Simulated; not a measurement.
Notes on In3Co

```
CELL_PARAMETERS angstrom
6.79000 -0.01224 0.09949
-0.01224 6.81024 -0.00833
0.10325 -0.00864 7.27077
ATOMIC_POSITIONS crystal
In 0.98723 0.49973 0.00935
In 0.99505 0.50304 0.48839
In 0.49394 0.01809 0.50792
In 0.50578 0.98866 0.01850
Co 0.35417 0.35062 0.99611
Co 0.16991 0.86770 0.49164
Co 0.64776 0.64773 0.98564
Co 0.85820 0.16120 0.49009
In 0.17446 0.15758 0.25106
In 0.34118 0.65888 0.75576
In 0.84344 0.86206 0.23297
In 0.63900 0.35548 0.74576
In 0.67686 0.34797 0.26159
In 0.81734 0.85090 0.74669
In 0.32986 0.66145 0.22416
In 0.15320 0.14428 0.77014
```

Level: r2SCAN, no spin polarisation; 500 eV; 3×3×3 (shifted by 0.5, 0.5, 0.5 steps) mesh; fermi-dirac occupations (width 0.1 eV); the program, fixed geometry.

(1) Where is the largest force?

(2) What does the stress say?

(3) What is the formation energy?

(4) Describe some of the short contacts.

(5) What happens at the Fermi level?

Origin: a strained cell with displaced atoms, so it need not be a known compound. Caveats: no spin polarisation, so a magnetic state may lie lower; the k mesh is coarse if the cell is a metal; atoms or cell far from equilibrium.

It took 6.1 min on 2 threads of Arm Neoverse N1 (shared host), peak memory 1.7 GiB, starting from a saved density. The time holds forces, stress, DOS, ELF.

## Answers

(1) The largest is on In13: 1.99 eV/Å, components (-1.43, 0.51, -1.28). It makes 161° with the line to a nearest neighbour, Co8 at 2.46 Å, pointing away from it.

(2) The pressure is -0.8 GPa (compression positive), so with the atoms held at these fractions the cell would first shrink; the forces are large, so a full relaxation may end otherwise. The principal stresses -2.4, -1.2, 1.3 GPa differ, so its shape would change too.

(3) 0.05 eV an atom against the elements' usual phases (free molecules for gases, crystals otherwise, with no correction for O₂ or N₂), so at this geometry it isn't bound against them. Relaxing would lower it.

(4) In–Co at 2.43 Å: least valence density 0.45 e/Å³ and ELF 0.30 there. Co–Co at 2.83 Å: least valence density 0.22 e/Å³ and ELF 0.33 there. In–In at 2.90 Å: least valence density 0.25 e/Å³ and ELF 0.36 there. Both are smooth PAW fields, read partly inside the augmentation spheres.

(5) It is a metal, with about 8.4 states/eV a cell as the mean within 0.25 eV of the Fermi level, mostly Co d (56 %) and In p (35 %).
